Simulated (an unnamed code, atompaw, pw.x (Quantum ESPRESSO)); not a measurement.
## pw.x on bcc Pt: one setting changed

Potential: PAW, atompaw 4.2.0.5, PBEsol; core [Kr] 4d10 4f14, reference 5s2 5p6 5d9 6s1 6p0; waves: 5s (bound): rc 1.05 bohr; 6s (bound): rc 1.65 bohr; 5p (bound): rc 2.05 bohr; 6p (bound, empty): rc 2.30 bohr; 5d (bound): rc 2.30 bohr; 5d channel at 0.45 Ry: rc 2.30 bohr; local part: bessel scheme, radius 1.95 bohr; core correction: smooth core density matched at 2.25 bohr; augmentation: besselshape compensation charge, radius 2.10 bohr; PAW radius 2.30 bohr; waves and projectors: custom rrkj vanderbiltortho.

The reference run (k-mesh 15³, cutoffs 135/900 Ry, Fermi–Dirac 0.01 Ry, mixing_beta 0.4, conv_thr 1e-9, no spin) gives 0.82 GPa at 15.303 Å³/atom, where all-electron LAPW gives -1.52 GPa. This run, with its own iteration cap, changes electron_maxstep to 6, a wrong or extreme entry chosen on purpose.

```
&control
  calculation='scf', prefix='x', pseudo_dir='./', outdir='./tmp', tstress=.true., disk_io='none'
/
&system
  ibrav=0, nat=1, ntyp=1, ecutwfc=135, ecutrho=900, nbnd=17,
  occupations='smearing', smearing='fd', degauss=0.01
/
&electrons
  conv_thr=1e-09, mixing_beta=0.4, electron_maxstep=6
/
ATOMIC_SPECIES
Pt 1.0 Pt.UPF
CELL_PARAMETERS angstrom
  -1.56400761 1.56400761 1.56400761
  1.56400761 -1.56400761 1.56400761
  1.56400761 1.56400761 -1.56400761
ATOMIC_POSITIONS crystal
Pt 0.0000 0.0000 0.0000
K_POINTS automatic
15 15 15 0 0 0
```

```bash
pw.x < Pt.scf.in > Pt.scf.out
```

**Question.** How does the run end?

**Answer.** It does not reach self-consistency within its iteration cap.

```
Message from routine setup:
     using ibrav=0 with symmetry is DISCOURAGED, use correct ibrav instead
     lattice parameter (alat)  =       5.1192  a.u.
     unit-cell volume          =     103.2698 (a.u.)^3
     number of electrons       =        18.00
     number of Kohn-Sham states=           17
     kinetic-energy cutoff     =     135.0000  Ry
     charge density cutoff     =     900.0000  Ry
     scf convergence threshold =      1.0E-09
     Exchange-correlation= SLA PW PSX PSC
     number of k points=   120  Fermi-Dirac smearing, width (Ry)=  0.0100
     iteration #  1     ecut=   135.00 Ry     beta= 0.40
     total energy              =    -906.55443743 Ry
     estimated scf accuracy    <       0.07877835 Ry
     iteration #  2     ecut=   135.00 Ry     beta= 0.40
     total energy              =    -906.56497471 Ry
     estimated scf accuracy    <       0.00339614 Ry
     iteration #  3     ecut=   135.00 Ry     beta= 0.40
     total energy              =    -906.56573684 Ry
     estimated scf accuracy    <       0.00033942 Ry
     iteration #  4     ecut=   135.00 Ry     beta= 0.40
     total energy              =    -906.56586948 Ry
     estimated scf accuracy    <       0.00014185 Ry
     iteration #  5     ecut=   135.00 Ry     beta= 0.40
     total energy              =    -906.56587163 Ry
     estimated scf accuracy    <       0.00002249 Ry
     iteration #  6     ecut=   135.00 Ry     beta= 0.40
     total energy              =    -906.56588301 Ry
     estimated scf accuracy    <       0.00000054 Ry
     convergence NOT achieved after   6 iterations: stopping
     Message from routine punch:
     Nothing written, as per user request (disk_io='none')
```

The run took about 34 s on one core of a shared host (Intel(R) Xeon(R) 6975P-C, 192 threads, 756 GiB, load 69).

The version of Quantum ESPRESSO was 7.5.
